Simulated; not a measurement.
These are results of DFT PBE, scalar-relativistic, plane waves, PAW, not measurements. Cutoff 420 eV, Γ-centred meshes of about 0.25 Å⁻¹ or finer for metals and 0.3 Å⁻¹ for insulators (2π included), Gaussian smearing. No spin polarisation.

These are static total energies at zero pressure.

Two forms of P₄C were relaxed alike.

1.

```xyz
5
Lattice="-2.4826 2.5923 3.1031 2.4826 -2.5923 3.1031 2.4826 2.5923 -3.1031" Properties=species:S:1:pos:R:3 pbc="T T T"
P     2.4826    1.5104   -1.5595
P     0.0000    1.0820    4.6626
P     2.4826    1.5104    1.5595
P     0.0000    1.0820    1.5436
C     0.0000    0.0000    0.0000
```

2.

```xyz
5
Lattice="-2.4967 2.5273 3.3320 2.4967 -2.5273 3.3320 2.4967 2.5273 -3.3320" Properties=species:S:1:pos:R:3 pbc="T T T"
P     0.0000    0.0000    4.9936
P     0.0000    0.0000    1.6704
P     2.4967    0.0000    1.1144
P     0.0000    2.5273    2.2176
C     0.0000    0.0000    0.0000
```

**Question.** Which form is favoured at zero pressure, and by what margin per atom?

**Answer.** Cell 2 is lower, by 67 meV/atom. Cell 1 has space group Immm (No. 71), 16.0 Å³/atom and no gap on its mesh; cell 2 has space group Immm (No. 71), 16.8 Å³/atom and no gap. Counting P atoms around C (those within 1.25 times the shortest such distance or 1.15 times the sum of covalent radii, 1.27 where that leaves under three), cell 1 has C 4 and cell 2 has C 2. Cell 1 and cell 2 both hold P–P pairs. The lower one is the more open, so pressure narrows the difference. Even the lower one lies +0.68 eV/atom against the reference forms of the elements (uncorrected), so neither is stable at this level. In cell 1, P is surrounded by 1 C at 1.89 Å and 1 P at 2.16 Å; C has 4 P at 1.89 Å. In cell 2, P on its first site has 1 C at 1.67 Å and 4 P at 2.56–2.59 Å; P on its second site has 1 P at 2.23 Å, 4 P at 2.56–2.59 Å and 2 C at 2.73 Å; around C lie 2 P at 1.67 Å and 4 P at 2.73 Å. Both come from trial cells of a structure search, whose lowest cell (P-1, 15.9 Å³/atom) lies 0.36 eV/atom below the lower of the two.

Trial moments fell under 0.15 μB along the way in Immm; another start might hold them. Cells relaxed within their symmetry can be saddle points. Some structure types and database cells were kept out of the candidates from the start, so a known form may be missing.

Wall-clock times with 5 to 10 atoms in the input, where recorded: PBE single point (4 runs), 8.3 to 19 s each; PBE cell relaxation (3 runs), 49 s to 3.3 min each. They ran on one thread of Intel Xeon 6975P-C (Granite Rapids). Launch command: `dft run input.yaml --threads 1 --pin off --max-ram 2560MiB --backend cpu --events-out ev --progress --plain --runs-dir out`. Each time covers all that its run computed. The hosts were shared with other jobs. The program was a development build.
